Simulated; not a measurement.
# AgF (CsCl type): the cost of one run

Computed with an electronic-structure code (DFT, LDA, PAW with the program's default frozen-core files, scalar-relativistic, unless a step's input says otherwise).

## (1) Starting point

Symmetry: Pm-3m, No. 221, cubic system. The conventional cell has a = 2.950 Å, b = 2.950 Å, c = 2.950 Å, α = 90.00°, β = 90.00°, γ = 90.00°. Around Ag (site symmetry m-3m) lie 8 F at 2.56 Å. Around F (site symmetry m-3m) lie 8 Ag at 2.56 Å.

Coordinates:

```xyz
2
Lattice="2.9503 0.0000 0.0000 0.0000 2.9503 0.0000 0.0000 0.0000 2.9503" Properties=species:S:1:pos:R:3 pbc="T T T"
Ag    0.0000    0.0000    0.0000
F     1.4751    1.4751    1.4751
```

Atoms are numbered in the order of the input: Ag1, F2.

## (2) Cell relaxed at zero pressure, PAW

Contents of input.yaml:

```yaml
crystal:
  lattice:
    - [2.9502979576, 0.0, 0.0]
    - [0.0, 2.9502979576, 0.0]
    - [0.0, 0.0, 2.9502979576]
  atoms:
    - { symbol: Ag, position: [0.0, 0.0, 0.0] }
    - { symbol: F, position: [0.5, 0.5, 0.5] }
kpoints:
  mp_grid: { grid: [16, 16, 16] }
scf:
  occupations: { method: fermi_dirac, width: 0.1 }
hamiltonian:
  xc: lda
  pseudopotentials: { kind: paw }
output:
  forces: true
  stress: true
relax:
  f_tol: 0.005
  max_steps: 40
  cell: {}
```

Launch:

```
$ dft run input.yaml --threads 2 --pin off --max-ram 5120MiB --backend cpu --events-out ev --progress --plain --runs-dir out
```

What time and memory should one allow on 2 threads of AMD EPYC 9R45 (Zen 5), shared host?

About 3.4 s, with a peak of 0.42 GiB.
